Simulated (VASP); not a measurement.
# Settings for GaP: mode Grüneisen parameters at the zone centre

GaP, F-43m (no. 216), 2 atoms in the cell. PBEsol, mode Grueneisen parameters; PAW potentials Ga_d, P (PBE set). VASP 6.6.1.

Wanted: mode Grüneisen parameters within 0.05.

Geometry: relaxed with this functional.

The series start from Volume step (share): 0.01; Plane-wave cutoff (eV): 370; k mesh: 6x6x6; SCF threshold (eV): 1e-7; Precision mode: Accurate. Each series keeps the choices made before it, and each single choice may use up half of a tolerance. Times cover all steps of a run.

## Volume step (share)

| Volume step (share) | Mode Grüneisen parameters, largest deviation | Time (s) |
|---|---|---|
| 0.01 | 0.000 | 49 |
| 0.003 | 0.000 | 48 |
| 0.03 | 0.002 | 48 |
| 0.06 | 0.006 | 59 |

## Plane-wave cutoff (eV)

| Plane-wave cutoff (eV) | Mode Grüneisen parameters, largest deviation | Time (s) |
|---|---|---|
| 280 | 0.001 | 45 |
| 330 | 0.006 | 46 |
| 370 | 0.004 | 49 |
| 430 | 0.001 | 82 |
| 510 (reference) | 0.000 | 84 |

## k mesh

| k mesh | Mode Grüneisen parameters, largest deviation | Time (s) |
|---|---|---|
| 4x4x4 | 0.003 | 32 |
| 6x6x6 | 0.001 | 45 |
| 8x8x8 | 0.001 | 65 |
| 10x10x10 (reference) | 0.000 | 97 |

## SCF threshold (eV)

| SCF threshold (eV) | Mode Grüneisen parameters, largest deviation | Time (s) |
|---|---|---|
| 0.001 | 0.137 | 20 |
| 0.0001 | 0.010 | 22 |
| 1e-5 | 0.004 | 27 |
| 1e-7 (reference) | 0.000 | 32 |

## Precision mode

| Precision mode | Mode Grüneisen parameters, largest deviation | Time (s) |
|---|---|---|
| Accurate | 0.000 | 22 |
| Normal | 0.003 | 16 |
| Single | 0.190 | 17 |

## Question

The rows run from the loosest to the tightest (no order: volume step, precision mode). For each series: choose the loosest value from which every tighter one stays within half of the tolerance; where there is no order, keep the first row unless others stay within half of the tolerance and take at least 30 % less time, and then take the fastest.

## Answer

- Volume step (share): 0.01
- Plane-wave cutoff (eV): 280
- k mesh: 4x4x4
- SCF threshold (eV): 0.0001
- Precision mode: Accurate

## All choices together

| Input | Mode Grüneisen parameters, largest deviation | Time (s) |
|---|---|---|
| program defaults, k mesh 4x4x4 (naive) | 0.022 | 8.1 |
| chosen settings | 0.013 | 22 |
| reference settings throughout | 0.000 | 230 |

The tolerance is met.

Values of the reference run: Mode Grüneisen parameters: 1.208, 1.208, 1.208.

## The input

INCAR:
```
  ALGO = Normal
  EDIFF = 1E-4
  ENCUT = 280
  GGA = PS
  IBRION = 6
  ISIF = 2
  ISMEAR = 0
  KPAR = 2
  LASPH = True
  LCHARG = False
  LREAL = False
  LWAVE = False
  NELM = 120
  NFREE = 2
  NSW = 1
  POTIM = 0.015
  PREC = Accurate
  SIGMA = 0.02
```

KPOINTS:
```
Automatic mesh
0
Gamma
  4 4 4
  0 0 0
```

POSCAR.step1:
```
GaP
 1.0000000000000000
     0.0000000000000000    2.7094900564977378    2.7094900564977378
     2.7094900564977378    0.0000000000000000    2.7094900564977378
     2.7094900564977378    2.7094900564977378    0.0000000000000000
 Ga  P
   1   1
Direct
  0.0000000000000000  0.0000000000000000 -0.0000000000000000
  0.7500000000000001  0.7500000000000001  0.7500000000000001
```

POSCAR.step2:
```
GaP
 1.0000000000000000
     0.0000000000000000    2.7185823731531480    2.7185823731531480
     2.7185823731531480    0.0000000000000000    2.7185823731531480
     2.7185823731531480    2.7185823731531480    0.0000000000000000
 Ga  P
   1   1
Direct
  0.0000000000000000  0.0000000000000000 -0.0000000000000000
  0.7500000000000001  0.7500000000000001  0.7500000000000001
```

POSCAR.step3:
```
GaP
 1.0000000000000000
     0.0000000000000000    2.7276142746292886    2.7276142746292886
     2.7276142746292886    0.0000000000000000    2.7276142746292886
     2.7276142746292886    2.7276142746292886    0.0000000000000000
 Ga  P
   1   1
Direct
  0.0000000000000000  0.0000000000000000 -0.0000000000000000
  0.7500000000000000  0.7500000000000000  0.7500000000000003
```

Commands (each step's output is kept before the next begins):
```
cat potpaw_PBE.64/Ga_d/POTCAR potpaw_PBE.64/P/POTCAR > POTCAR
cp POSCAR.step1 POSCAR
mpirun -np 2 vasp_std > vasp.out
rm WAVECAR CHG
cp POSCAR.step2 POSCAR
mpirun -np 2 vasp_std > vasp.out
rm WAVECAR CHG
cp POSCAR.step3 POSCAR
mpirun -np 2 vasp_std > vasp.out
```

The naive input happens to agree within the tolerance here, in 8.1 s.

Limits: the long-range field of polar modes isn't in these frequencies, so the longitudinal modes come out as transverse ones; differences of forces, stresses or dipoles magnify SCF noise, so a threshold of 1e-7 eV is safer than a looser one that happens to pass; the cell was relaxed beforehand at a higher cutoff and on a dense mesh; whether these settings would do for relaxing it wasn't tried.

The chosen input took VASP 6.6.1 22 s on 2 cores (Intel Xeon Platinum 8259CL @ 2.50GHz (Skylake/Cascade Lake)), a shared host.

## An input that fails: cutoff far too low

It runs to its end, but against the unchanged starting input it is off by 0.151 in the mode Grüneisen parameters.

Changes against the starting input:
```
(all steps)
- ENCUT = 370
+ ENCUT = 170
```
